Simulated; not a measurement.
**H interstitial in Gd2TeO2**

All numbers are calculated (PBEsol+U (Gd 6 eV), collinear spin, no spin-orbit coupling; PAW set soft_2, 420 eV, k-mesh 2×2×2 shifted by half a step), not measured.

The relaxed host crystal (Kohn–Sham gap 1.05 eV):

```xyz
5
Lattice="-1.9669 1.9669 6.2418 1.9669 -1.9669 6.2418 1.9669 1.9669 -6.2418" Properties=species:S:1:pos:R:3 pbc="T T T"
Gd    0.0000    0.0000    4.2409
Gd    0.0000    0.0000    8.2427
O     0.0000    1.9669    3.1209
O     1.9669    0.0000    3.1209
Te    0.0000    0.0000    0.0000
```

Supercell of 20 atoms, rows of the matrix [[0,0,-1],[0,2,2],[2,0,2]] times the cell vectors; H interstitial at (0.250, 0.500, 0.750) in fractions of the cell above. Atoms are relaxed at the host's cell, from a start shaken by 0.05 Å near the defect.

Task: How does the lattice relax around the defect, and where do the electrons go?

Result: Nearest atoms to the added H: relaxed Te 2.00 Å, Gd 2.21 Å, Gd 2.21 Å, Te 2.95 Å.

```
charge  moment of the cell (μB)  moment on H (μB)  gap of the cell on the mesh (eV)           carriers
     0                    57.00              0.14                              0.53  none in the bands
```

On this mesh the host's own supercell has a gap of 1.98 eV.

Formation energy of the neutral defect: 1.21 eV, taking atoms from and to the elements' standard states (no corrections for gases), so it belongs to those chemical potentials alone.

Caveats: open f or d shells may hold a state above the lowest; semilocal functionals make gaps too small, which shifts levels too; small supercell, so energies and levels can be off by tenths of an eV; one random start near the defect, so other minima are possible.

Time and hardware: 5 of the runs behind this (inputs of 5 to 21 atoms) took 14 s to 3 min of wall time each (median 34 s), on 8 threads of Arm Neoverse V1. For example: PBEsol+U single point (20 atoms), 14 s; PBEsol+U cell relaxation (2 runs, 5 atoms), 34 to 59 s each; PBEsol+U relaxation (21 atoms), 3 min. This isn't a like-for-like benchmark. The machines were shared, so the times are rough. The program was a development build.
